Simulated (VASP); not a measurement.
MgMnSi2N4, 16 atoms in the cell. The structure is monoclinic, space group P2_1 (No. 4). The conventional cell has a = 5.302 Å, b = 5.083 Å, c = 6.492 Å, α = 90.00°, β = 90.04°, γ = 90.00°. Mn (site symmetry 1) is surrounded by 4 N at 2.10 to 2.15 Å. Mg (site symmetry 1) has 4 N at 2.09 to 2.14 Å as nearest neighbours. Si (site symmetry 1) is surrounded by 4 N at 1.75 to 1.77 Å. Si (site symmetry 1) is surrounded by 4 N at 1.75 to 1.77 Å. N (site symmetry 1) is surrounded by 2 Si at 1.75 to 1.76 Å. Around N (site symmetry 1) lie 2 Si at 1.75 to 1.76 Å. N (site symmetry 1) has 2 Si at 1.77 Å as nearest neighbours. Around N (site symmetry 1) lie 2 Si at 1.76 to 1.77 Å. The cell was built by a generator and needn't be a form met in nature.

```yaml
Program: VASP 6.6.1
Task: relaxation of cell and atoms
Functional: PBE
Potentials_or_basis: VASP PAW PBE potentials, release 64 (Mn_pv, Mg, Si, N)
Cutoff: 600 eV
k_mesh: 6 × 4 × 6
Occupations: gaussian, width 0.03 eV
Spin: collinear spin, ferromagnetic start
Starting_moments: "[4.0, 4.0, 0.0, 0.0, 0.0, 0.0, 0.0, 0.0, 0.0, 0.0, 0.0, 0.0, 0.0, 0.0, 0.0, 0.0] μB"
Further_INCAR_settings: ALGO = Normal; EDIFF = 1e-07; AMIX = 0.2; BMIX = 0.0001; IBRION = 2; EDIFFG = -0.005; NSW = 90; ISIF = 3
```

Potentials or basis: VASP PAW PBE potentials, release 64 (Mn_pv, Mg, Si, N).

Run with:

```sh
$ cat potpaw_PBE.64/Mn_pv/POTCAR potpaw_PBE.64/Mg/POTCAR potpaw_PBE.64/Si/POTCAR potpaw_PBE.64/N/POTCAR > POTCAR
$ mpirun -np 1 vasp_std > vasp.out
```

Hardware: 1 × NVIDIA H100 80GB with 1 thread of AMD EPYC 7R13 Processor (Zen 3), on a shared host.

Q: How long does it take, and how much memory?

A: It took 2.8 min on 1 × NVIDIA H100 80GB with 1 thread of AMD EPYC 7R13 Processor (Zen 3), on a shared host, peak memory 2 GiB. Counts: scf iterations 19, k points 56, ion steps 1.
